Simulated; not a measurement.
**Reading a calculation: NaFeO2-type NaLuO2**

Level of theory: DFT, PBEsol, scalar-relativistic, no spin polarisation; plane waves to 420 eV with PAW datasets, 12×12×12 k-mesh, Gaussian smearing of 0.05 eV. The datasets are the program's generated set soft_2.

The start was a prototype's sites filled with these elements, not a measured cell.

The relaxed structure (symmetry read at 0.01 Å). The structure is trigonal, space group R-3m (No. 166). Conventional cell: a = 3.306 Å, b = 3.306 Å, c = 16.476 Å, α = 90.00°, β = 90.00°, γ = 120.00°. Na (site symmetry -3m) has 6 O at 2.49 Å as nearest neighbours. Lu (site symmetry -3m) has 6 O at 2.23 Å as nearest neighbours. O (site symmetry 3m) is surrounded by 3 Lu at 2.23 Å and 3 Na at 2.49 Å. (Shells end 15 % past the nearest neighbour.)

Problem. Should it be a metal or an insulator?

Solution. Formal charges Na⁺, Lu³⁺, O²⁻ balance and leave closed shells on every ion, so a band insulator is expected, and the gap is 3.64 eV.

Problem. What kind of gap is it?

Solution. It is direct, 3.64 eV. Within 0.6 eV of the edges the projected states are 73 % O 2p at the top of the valence band and 38 % Na 3s at the bottom of the conduction band. The conduction edge mixes several shells, so no single label fits the gap.

Problem. What fixes the bond lengths?

Solution. Shannon's ionic radii give a check on the bond lengths: Na⁺ with 6 neighbours 1.02 Å + O²⁻ 1.40 Å = 2.42 Å against a computed mean of 2.49 Å; Lu³⁺ with 6 neighbours 0.86 Å + O²⁻ 1.40 Å = 2.26 Å against a computed mean of 2.23 Å. Sums and bonds agree within 3 %, so ion sizes set the bond lengths.

Problem. How stiff is it, in energy terms?

Solution. B0·V0 = 90.3 GPa × 13.00 Å³ = 7.33 eV/atom sets the scale: near the minimum ΔE ≈ ½ B0 V0 x², with x = V/V0 − 1, and a pressure of 0.9 GPa squeezes the volume by about 1 %. At the ends of the curve: x = −4.0 % predicts 5.9 meV/atom and the run gives 6.3; x = +4.0 % predicts 5.9 meV/atom and the run gives 5.5. Compression costs more and expansion less than the parabola says, since the crystal stiffens as it shrinks; B0′ measures that.

All results together:

- Volume: 13.00 Å³/atom
- Band gap: 3.64 eV
- Smallest direct gap: 3.64 eV
- f electrons (orthogonalised atomic orbitals): Lu 13.99
- Formation energy from the elements (0 K, uncorrected): -2.85 eV/atom
- Bulk modulus (Birch–Murnaghan): 90 GPa
- Pressure derivative B0′: 4.2

Semilocal functionals underestimate band gaps, commonly by a third or more. For elements this heavy, spin–orbit coupling would shift levels and gaps; it isn't included here.

Wall times with 4 atoms in the input, where recorded: PBEsol fixed-volume relaxation (4 runs), 19 to 21 s each; PBEsol single point, 21 s. They ran on 4 threads (processor not recorded). This isn't a like-for-like benchmark. The program was a development build.
